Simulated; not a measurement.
**What DFT gives for BeBr2**

```
Br Be
1.0
     0.00000    0.00000    5.41227
     5.47233    0.00000    0.00000
     2.73616    5.07730   -2.70614
Br Be
4 2
Direct
  0.11171 0.09529 0.22342
  0.88829 0.90471 0.77658
  0.38829 0.31871 0.77658
  0.61171 0.68129 0.22342
  0.25000 0.00000 0.00000
  0.75000 0.00000 0.00000
```

Method: PBE, no spin polarisation; PAW, plane waves to 420 eV, 6×6×6 Γ-centred mesh, fermi-dirac occupations (width 0.1 eV), atoms fixed.

(1) How is the charge shared?

(2) Which atom feels the largest force, and which way?

(3) Is there a gap, and of what kind?

(4) Is it stable against the elements?

(5) Is the cell too large or too small?

Origin: a known structure type with other elements, at an estimated volume, so it need not be a known compound.

Answers

(1) Bader charges in e: Be +1.64, Br -0.82. In the mean Be gives up most and Br takes most.

(2) The largest is on Br1 (and as large on other atoms): 1.49 eV/Å, components (1.06, 1.05, 0.00). It makes 140° with the line to a nearest neighbour, Be6 at 2.10 Å, pointing away from it.

(3) The gap is 5.45 eV, indirect (the least direct gap found is 5.65 eV).

(4) -0.95 eV an atom against the elements' usual phases (free molecules for gases, crystals otherwise, with no correction for O₂ or N₂), so it is bound against them; other compounds may still compete. Relaxing would lower it.

(5) The pressure is 6.9 GPa (compression positive), so with the atoms held at these fractions the cell would first expand; the forces are large, so a full relaxation may end otherwise.

Run time: the run behind this (6 atoms in its input) took 66 s of wall time on one thread (processor not recorded). The program was a development build.
